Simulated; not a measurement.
# CdTe: a short molecular-dynamics run

A trajectory of CdTe, a defect cell with 8 atoms that was not relaxed first: 20 steps of 0.5 fs at constant energy, with velocities drawn for 1200 K.

All numbers below are computed with an electronic-structure code (DFT PBE, plane waves, PAW, scalar-relativistic, no spin polarisation).

## Step 1: The system as given

The cell holds 8 atoms (Cd4Te4): a = 6.473 Å, b = 6.424 Å, c = 7.850 Å, α = 65.69°, β = 114.39°, γ = 90.68°.

Coordinates:

```xyz
8
Lattice="-6.4733 0.0164 -0.0381 0.0381 -0.0093 6.4236 3.2393 6.3841 3.2216" Properties=species:S:1:pos:R:3 pbc="T T T"
Cd    0.0429    0.0374    6.3951
Cd    0.0420    6.3756    6.3988
Te   -3.1545    3.2133    6.4324
Cd   -0.0700    3.1978    3.1825
Cd   -4.7453    1.6537    1.5160
Te   -1.6615    1.6072    4.8737
Te   -1.4024    4.7650    8.0889
Te    1.6476    4.7938    4.8558
```

## Step 2: Molecular dynamics

input.yaml reads:

```yaml
crystal:
  lattice:
    - [-6.473268, 0.016376, -0.038097]
    - [0.038097, -0.009294, 6.423596]
    - [3.239307, 6.384135, 3.221553]
  atoms:
    - { symbol: Cd, position: [0.002858, 0.991918, 0.007301] }
    - { symbol: Cd, position: [0.495917, 0.498505, 0.998109] }
    - { symbol: Te, position: [0.743211, 0.753748, 0.502523] }
    - { symbol: Cd, position: [0.262768, 0.245943, 0.500586] }
    - { symbol: Cd, position: [0.86232, 0.11223, 0.256984] }
    - { symbol: Te, position: [0.386361, 0.634781, 0.251687] }
    - { symbol: Te, position: [0.595251, 0.888576, 0.746148] }
    - { symbol: Te, position: [0.123594, 0.379965, 0.75113] }
kpoints:
  mp_grid: { grid: [3, 3, 3], shift: [0.5, 0.5, 0.5] }
magnetization:
  spin_polarized: false
scf:
  occupations: { method: fermi_dirac, width: 0.1 }
hamiltonian:
  pseudopotentials: { kind: paw }
  xc: pbe
basis:
  ecutwfc: 420
md:
  timestep: 0.5
  n_steps: 20
  ensemble: nve
  temperature: 1200.0
  initial_velocities: maxwell_boltzmann
  seed: 50846
```

Run with:

```bash
> dft run input.yaml --threads 2 --pin off --max-ram 2560MiB --backend cpu --events-out ev --progress --plain --runs-dir out
```

Log, shortened:

```text
Warning: md: disabling space-group detection — thermal motion breaks the input geometry's symmetry, so no spatial operation reduces the k-mesh or symmetrises the density; time reversal is kept, so that k and −k are solved as one point where they differ and the mesh holds both, and exact [...]
Warning: RAYON_NUM_THREADS=2 ignored (pool sized by the plan → 2); use --threads N
[...]
Pseudopotentials: kind: paw
Pseudopotential: Cd, paw, valence charge 20, recommended cutoff 420 eV (normal), Cd.paw
Pseudopotential: Te, paw, valence charge 16, recommended cutoff 420 eV (normal), Te.paw
Functional definition: PBE
[...]
Crystal: 8 atoms, lattice volume = 265.985 Å³
Basis set: ecut = 420 eV, 5169 PW (Γ), exchange–correlation on 90×90×108 points (8 copies of the dense FFT grid, shifted against one another)
Bands: 87, of which v1, the nominal top of the filled ones, is band 72 counted from 1 (71 counted from 0)
Symmetry: 1 space group operations
k-points: 14 of 27 (time reversal used)
[...]
SCF iter   1: F=—  HF=-60936.381007 eV  |F-HF|=—  |Δ(HF+E_count)|=         —  Δρ=2.25e-3  dr2=2.38e-2  ethr=1.77e-3  ⟨swp⟩=6.6  Hψ=4799  notcnv=0  defer=50
[...]
md step     0: t =     0.00 fs  T =  1200.0 K  F+E_penalty+E_count = -60936.38026200 eV  E_kin = 1.085784 eV  conserved = -60935.29447801 eV  (9 SCF iters)
[...]
md step     4: t =     2.00 fs  T =  1187.3 K  F+E_penalty+E_count = -60936.36875069 eV  E_kin = 1.074273 eV  conserved = -60935.29447722 eV  (6 SCF iters)
[...]
md step     5: t =     2.50 fs  T =  1184.0 K  F+E_penalty+E_count = -60936.36579020 eV  E_kin = 1.071313 eV  conserved = -60935.29447703 eV  (2 SCF iters)
[...]
SCF iter   3: F=-60936.362802 eV  HF=-60936.362802 eV  |F-HF|=2.34e-9  |Δ(HF+E_count)|=   5.95e-9  Δρ=1.06e-6  dr2=2.54e-9  ethr=5.56e-12  ⟨swp⟩=2.9  Hψ=3908  notcnv=0
[...]
```

## Step 3: The log goes on

The log, continued, shortened:

```text
md step     6: t =     3.00 fs  T =  1180.7 K  F+E_penalty+E_count = -60936.36280228 eV  E_kin = 1.068325 eV  conserved = -60935.29447687 eV  (3 SCF iters)
[...]
md step     9: t =     4.50 fs  T =  1170.6 K  F+E_penalty+E_count = -60936.35370129 eV  E_kin = 1.059225 eV  conserved = -60935.29447641 eV  (2 SCF iters)
[...]
md step    12: t =     6.00 fs  T =  1160.4 K  F+E_penalty+E_count = -60936.34444999 eV  E_kin = 1.049974 eV  conserved = -60935.29447591 eV  (2 SCF iters)
[...]
md step    15: t =     7.50 fs  T =  1150.1 K  F+E_penalty+E_count = -60936.33511629 eV  E_kin = 1.040641 eV  conserved = -60935.29447551 eV  (3 SCF iters)
[...]
md step    18: t =     9.00 fs  T =  1139.8 K  F+E_penalty+E_count = -60936.32576358 eV  E_kin = 1.031288 eV  conserved = -60935.29447515 eV  (2 SCF iters)
[...]
md step    20: t =    10.00 fs  T =  1132.9 K  F+E_penalty+E_count = -60936.31954700 eV  E_kin = 1.025072 eV  conserved = -60935.29447489 eV  (6 SCF iters)
SCF converged after 6 iterations
Free energy (F): -60936.319547 eV
[...]
E sigma→0 (E₀):  -60936.239854 eV
Entropy (-TS):   -0.159387 eV (-19.923 meV/atom)
Fermi energy:    8.826455 eV
[...]
--- Forces (eV/Å), atoms counted from 1 ---
  atom   1  Cd     0.62051570     0.19078331    -0.02222551
  atom   2  Cd    -0.08594031     0.43523664    -0.25326741
  atom   3  Te    -0.50044053     0.00782996     0.31183553
  atom   4  Cd     1.20965828    -1.06350988     0.67867026
  atom   5  Cd    -0.43239690    -0.34635345     0.45683848
  atom   6  Te     0.74298729    -1.13748330    -0.92588871
  atom   7  Te    -0.30948013     1.63811470     0.38911900
  atom   8  Te    -1.24489479     0.27538388    -0.63507861
[...]
--- MD trajectory: 20 steps, t = 0.0 → 10.0 fs ---
  final state: T = 1132.9 K   F+E_penalty+E_count = -60936.31954700 eV   E_kin = 1.025072 eV
  conserved energy: peak-to-peak 3.121e-6 eV (3.902e-7 eV/atom) over 10.0 fs
```

It took 3.5 min on 2 threads of AMD EPYC 7R43 (Zen 3), shared host; peak memory 0.88 GiB.

## Step 4: Frames and traces

The trajectory, every 2 steps (energies from step 0); msd is the mean square displacement from the start, the centre of mass held:

```
time (fs)  T (K)  potential energy change (meV/atom)  total energy change (meV/atom)  msd Te (Å²)  msd Cd (Å²)
      0.0   1200                                 0.0                            0.00        0.000        0.000
      1.0   1194                                 0.7                            0.00        0.000        0.000
      2.0   1187                                 1.4                            0.00        0.000        0.000
      3.0   1181                                 2.2                            0.00        0.000        0.000
      4.0   1174                                 2.9                            0.00        0.000        0.000
      5.0   1167                                 3.7                            0.00        0.001        0.000
      6.0   1160                                 4.5                            0.00        0.001        0.000
      7.0   1154                                 5.3                            0.00        0.001        0.001
      8.0   1147                                 6.0                            0.00        0.002        0.001
      9.0   1140                                 6.8                            0.00        0.002        0.001
     10.0   1133                                 7.6                            0.00        0.003        0.001
```

time (fs), T (K) and a bar:
```
      0.0       1200 ##############################
      0.5       1197 #############################
      1.0       1194 ###########################
      1.5       1191 ##########################
      2.0       1187 ########################
      2.5       1184 #######################
      3.0       1181 #####################
      3.5       1177 ####################
      4.0       1174 ##################
      4.5       1171 #################
      5.0       1167 ###############
      5.5       1164 ##############
      6.0       1160 ############
      6.5       1157 ###########
      7.0       1154 #########
      7.5       1150 ########
      8.0       1147 ######
      8.5       1143 #####
      9.0       1140 ###
      9.5       1136 ##
     10.0       1133
```

Pair distribution over the second half of the run:

```
r (Å)  g Cd–Cd  g Cd–Te  g Te–Te
 0.68     0.00     0.00     0.00
 0.84     0.00     0.00     0.00
 1.00     0.00     0.00     0.00
 1.16     0.00     0.00     0.00
 1.32     0.00     0.00     0.00
 1.48     0.00     0.00     0.00
 1.64     0.00     0.00     0.00
 1.80     0.00     0.00     0.00
 1.96     0.00     0.00     0.00
 2.12     0.00     0.00     0.00
 2.28     0.00     0.00     0.00
 2.44     0.00     0.00     0.00
 2.60     0.00     1.59     1.53
 2.76     4.74     8.65     5.88
```

## Step 5: Frames from the trajectory

Positions (Å) and forces (eV/Å):

```xyz
8
Lattice="-6.473 0.016 -0.038 0.038 -0.009 6.424 3.239 6.384 3.222" Properties=species:S:1:pos:R:3:forces:R:3 pbc="T T T" time_fs=1.0 T=1194 dE=0.0057
Cd    0.041    0.035    6.400    0.476    0.008    0.275
Cd    0.040    6.376    6.398   -0.307    0.459   -0.334
Te   -3.155    3.219    6.432   -0.304    0.187    0.167
Cd   -0.072    3.197    3.181    1.105   -1.022    0.640
Cd   -4.746    1.651    1.515   -0.608   -0.585    0.601
Te   -1.658    1.611    4.877    0.844   -0.914   -0.899
Te   -1.403    4.761    8.088   -0.430    1.483    0.373
Te    1.651    4.793    4.852   -0.778    0.384   -0.823
8
Lattice="-6.473 0.016 -0.038 0.038 -0.009 6.424 3.239 6.384 3.222" Properties=species:S:1:pos:R:3:forces:R:3 pbc="T T T" time_fs=2.5 T=1184 dE=0.0145
Cd    0.039    0.031    6.407    0.500    0.033    0.230
Cd    0.037    6.377    6.397   -0.268    0.457   -0.322
Te   -3.156    3.229    6.431   -0.342    0.158    0.195
Cd   -0.074    3.196    3.179    1.129   -1.035    0.653
Cd   -4.747    1.646    1.514   -0.578   -0.548    0.577
Te   -1.654    1.616    4.883    0.829   -0.957   -0.911
Te   -1.404    4.756    8.087   -0.414    1.519    0.372
Te    1.657    4.793    4.846   -0.856    0.374   -0.794
8
Lattice="-6.473 0.016 -0.038 0.038 -0.009 6.424 3.239 6.384 3.222" Properties=species:S:1:pos:R:3:forces:R:3 pbc="T T T" time_fs=4.0 T=1174 dE=0.0235
Cd    0.036    0.027    6.414    0.523    0.061    0.183
Cd    0.035    6.377    6.396   -0.230    0.454   -0.309
Te   -3.157    3.238    6.430   -0.378    0.128    0.221
Cd   -0.076    3.194    3.178    1.151   -1.046    0.664
Cd   -4.748    1.641    1.513   -0.548   -0.509    0.553
Te   -1.649    1.621    4.888    0.813   -0.998   -0.920
Te   -1.406    4.751    8.086   -0.397    1.551    0.372
Te    1.662    4.792    4.839   -0.934    0.360   -0.765
8
Lattice="-6.473 0.016 -0.038 0.038 -0.009 6.424 3.239 6.384 3.222" Properties=species:S:1:pos:R:3:forces:R:3 pbc="T T T" time_fs=5.0 T=1167 dE=0.0296
Cd    0.034    0.025    6.419    0.539    0.080    0.151
Cd    0.033    6.378    6.395   -0.205    0.452   -0.300
Te   -3.158    3.244    6.430   -0.401    0.108    0.237
Cd   -0.078    3.193    3.176    1.164   -1.052    0.670
Cd   -4.749    1.637    1.513   -0.529   -0.483    0.537
Te   -1.645    1.624    4.891    0.802   -1.024   -0.924
Te   -1.407    4.748    8.085   -0.384    1.570    0.373
Te    1.665    4.791    4.835   -0.986    0.349   -0.744
8
Lattice="-6.473 0.016 -0.038 0.038 -0.009 6.424 3.239 6.384 3.222" Properties=species:S:1:pos:R:3:forces:R:3 pbc="T T T" time_fs=6.0 T=1160 dE=0.0358
Cd    0.033    0.022    6.424    0.555    0.100    0.118
Cd    0.031    6.378    6.394   -0.180    0.450   -0.291
Te   -3.159    3.250    6.429   -0.423    0.088    0.253
Cd   -0.079    3.191    3.175    1.175   -1.056    0.675
Cd   -4.750    1.634    1.512   -0.509   -0.456    0.521
Te   -1.642    1.627    4.895    0.791   -1.049   -0.927
Te   -1.408    4.745    8.085   -0.371    1.587    0.375
Te    1.669    4.791    4.830   -1.038    0.337   -0.723
8
Lattice="-6.473 0.016 -0.038 0.038 -0.009 6.424 3.239 6.384 3.222" Properties=species:S:1:pos:R:3:forces:R:3 pbc="T T T" time_fs=7.5 T=1150 dE=0.0451
Cd    0.031    0.019    6.431    0.579    0.133    0.067
Cd    0.028    6.379    6.393   -0.144    0.445   -0.277
Te   -3.160    3.259    6.428   -0.454    0.057    0.276
Cd   -0.081    3.189    3.174    1.191   -1.061    0.679
Cd   -4.752    1.629    1.512   -0.480   -0.416    0.497
Te   -1.636    1.631    4.900    0.773   -1.084   -0.929
Te   -1.409    4.741    8.084   -0.349    1.610    0.379
Te    1.673    4.790    4.824   -1.116    0.317   -0.691
8
Lattice="-6.473 0.016 -0.038 0.038 -0.009 6.424 3.239 6.384 3.222" Properties=species:S:1:pos:R:3:forces:R:3 pbc="T T T" time_fs=9.0 T=1140 dE=0.0545
Cd    0.029    0.015    6.438    0.604    0.167    0.014
Cd    0.025    6.380    6.392   -0.109    0.439   -0.263
Te   -3.161    3.269    6.428   -0.483    0.028    0.298
Cd   -0.082    3.187    3.173    1.203   -1.064    0.680
Cd   -4.753    1.624    1.511   -0.451   -0.374    0.473
Te   -1.631    1.636    4.904    0.755   -1.117   -0.928
Te   -1.411    4.737    8.083   -0.326    1.628    0.384
Te    1.678    4.790    4.817   -1.193    0.293   -0.658
8
Lattice="-6.473 0.016 -0.038 0.038 -0.009 6.424 3.239 6.384 3.222" Properties=species:S:1:pos:R:3:forces:R:3 pbc="T T T" time_fs=10.0 T=1133 dE=0.0607
Cd    0.027    0.012    6.443    0.621    0.191   -0.022
Cd    0.023    6.381    6.391   -0.086    0.435   -0.253
Te   -3.162    3.275    6.427   -0.500    0.008    0.312
Cd   -0.083    3.185    3.172    1.210   -1.064    0.679
Cd   -4.754    1.620    1.511   -0.432   -0.346    0.457
Te   -1.627    1.638    4.907    0.743   -1.137   -0.926
Te   -1.412    4.734    8.082   -0.309    1.638    0.389
Te    1.681    4.790    4.812   -1.245    0.275   -0.635
```

## Step 6: What came out

| quantity | value |
| --- | --- |
| length | 20 steps of 0.5 fs |
| temperature, first and last step | 1200 and 1133 K |
| temperature, second half | mean 1150 K, from 1133 to 1167 K |
| potential energy, second half | +6 meV/atom from the start |
| largest change of the total energy | 0.00 meV/atom |
| mean square displacement, second half | Te 0.002, Cd 0.001 Å² |

In words: The temperature starts at 1200 K and averages 1150 K in the second half, where it still falls, from 1167 to 1133 K. The total energy strays from its start by at most 0.00 meV/atom, under 0.1 % of the mean kinetic energy, which is good for a step of 0.5 fs. The farthest move is 0.06 Å, against a mean nearest distance of 2.7 Å at the start: no atom has changed site so far. Settings off the usual here: kpoints.mp_grid.shift. A run of 10 fs with 8 atoms shows the motion but fixes no equilibrium value.
